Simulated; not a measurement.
Vibrational response of LiScSeS

Level of theory: DFT PBE, scalar-relativistic, plane waves, PAW. Settings: 420 eV plane-wave cutoff, Γ-centred 12×12×12 mesh, fixed occupations. No spin polarisation. Phonons by linear response, acoustic sum rule imposed.

Relaxed structure:
```
Li Sc Se S
1.0
     1.88810    1.09009    6.26043
    -1.88810    1.09009    6.26043
     0.00000   -2.18019    6.26043
Li Sc Se S
1 1 1 1
Direct
  0.99581 0.99581 0.99581
  0.50448 0.50448 0.50448
  0.75281 0.75281 0.75281
  0.24690 0.24690 0.24690
```

The cell was built by swapping an element in a database structure (itself possibly hypothetical) and relaxing; it need not be the stable form of this composition.

Optical modes at Γ (transverse, no macroscopic field); i marks an imaginary frequency:
```csv
frequency (meV),degeneracy,IR intensity of the level ((D/Å)²/amu)
18.6,2,5.28
20.9,2,2.14
24.3,1,12.83
25.8,2,39.69
29.2,1,4.64
41.2,1,0.02
```

All 9 optical modes at Γ are real: no displacement of atoms at fixed cell lowers the energy to second order. Strains and modes at other wave vectors aren't tested by this run.

```json
{
  "Electronic dielectric constant ε∞ (principal values)": "5.96, 8.42, 8.42",
  "Static dielectric constant ε0 (principal values)": "17.5, 25.4, 25.4",
  "Refractive index √ε∞, mean": "2.76",
  "Kohn–Sham gap on the mesh": "1.17 eV",
  "Cost": "12 min on 2 threads of Intel(R) Xeon(R) Platinum 8375C CPU @ 2.90GHz (Ice Lake), with other jobs on the host, peak memory 3.8 GiB"
}
```

Born effective charges (e):
| atom | Z*xx | Z*yy | Z*zz | mean |
| --- | --- | --- | --- | --- |
| Li (atom 1) | 1.21 | 1.21 | 1.89 | 1.44 |
| Sc (atom 2) | 4.47 | 4.47 | 1.89 | 3.61 |
| Se (atom 3) | -2.75 | -2.75 | -1.77 | -2.42 |
| S (atom 4) | -2.93 | -2.93 | -2.01 | -2.63 |